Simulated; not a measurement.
The calculation used DFT PBE, scalar-relativistic, plane waves, PAW. Settings: cutoff 420 eV, Γ-centred meshes spaced at most about 0.3 Å⁻¹, and about 0.25 Å⁻¹ or finer for metals (2π included), Gaussian smearing. No spin polarisation in the final relaxations.

These are static total energies at zero pressure.

Compare these two cells of Zn₂CdTe₃, each relaxed at this level.

A.

```
Zn Cd Te
1.0
    -2.09035    2.09035    8.82866
     2.09035   -2.09035    8.82866
     2.09035    2.09035   -8.82866
Zn Cd Te
2 1 3
Direct
  0.66729 0.66729 0.00000
  0.33271 0.33271 0.00000
  0.00000 0.00000 0.00000
  0.82845 0.82845 0.00000
  0.50000 0.50000 0.00000
  0.17155 0.17155 0.00000
```

B.

```
Zn Cd Te
1.0
     4.46729    0.00000    0.00000
    -2.23365    3.86879    0.00000
     0.00000    0.00000   11.00101
Zn Cd Te
2 1 3
Direct
  0.33333 0.66667 0.66049
  0.66667 0.33333 0.34061
  0.00000 0.00000 0.99640
  0.00000 0.00000 0.73756
  0.33333 0.66667 0.41710
  0.66667 0.33333 0.09784
```

Question: Which would you expect to be lower, and how large is the difference?

Answer: B is lower, by 262 meV/atom. A has Zn and Cd ordered on rock salt sites, space group I4/mmm (No. 139), 25.7 Å³/atom and no gap on its mesh; B has Zn and Cd ordered on zinc blende sites, space group P3m1 (No. 156), 31.7 Å³/atom and a gap of 0.71 eV. Counting Te atoms around Cd and Zn (those within 1.25 times the shortest such distance or 1.15 times the sum of covalent radii), A has Zn 6, Cd 6 and B has Zn 4, Cd 4. The lower one is the more open, so pressure narrows the difference. In A, Zn is surrounded by 6 Te at 2.85–2.96 Å; Cd is surrounded by 6 Te at 2.96–3.03 Å; Te on a site of symmetry 4mm has 5 Zn at 2.85–2.96 Å and 1 Cd at 3.03 Å; 1 more site not described. In B, Zn on its first site has 4 Te at 2.68–2.71 Å; Cd has 4 Te at 2.81–2.85 Å; around Te on its first site lie 3 Zn at 2.71 Å and 1 Cd at 2.85 Å; 3 more sites not described. Both come from invented guesses.

Spin–orbit coupling, which can matter for Te, is left out. Kohn–Sham gaps at this level usually fall short of measured ones. The missing spin–orbit coupling can work the other way here. Cells relaxed within their symmetry can be saddle points.

Timing: of two of the runs behind this (PBE cell relaxation; inputs of 6 atoms), the shorter needed 83 s of wall time and the longer 8.7 min, on one thread of Intel Xeon Platinum 8259CL (Skylake/Cascade Lake). Launch command: `dft run input.yaml --threads 1 --pin off --max-ram 2560MiB --backend cpu --events-out ev --progress --plain --runs-dir out`. The hosts were shared, and the program was a development build.
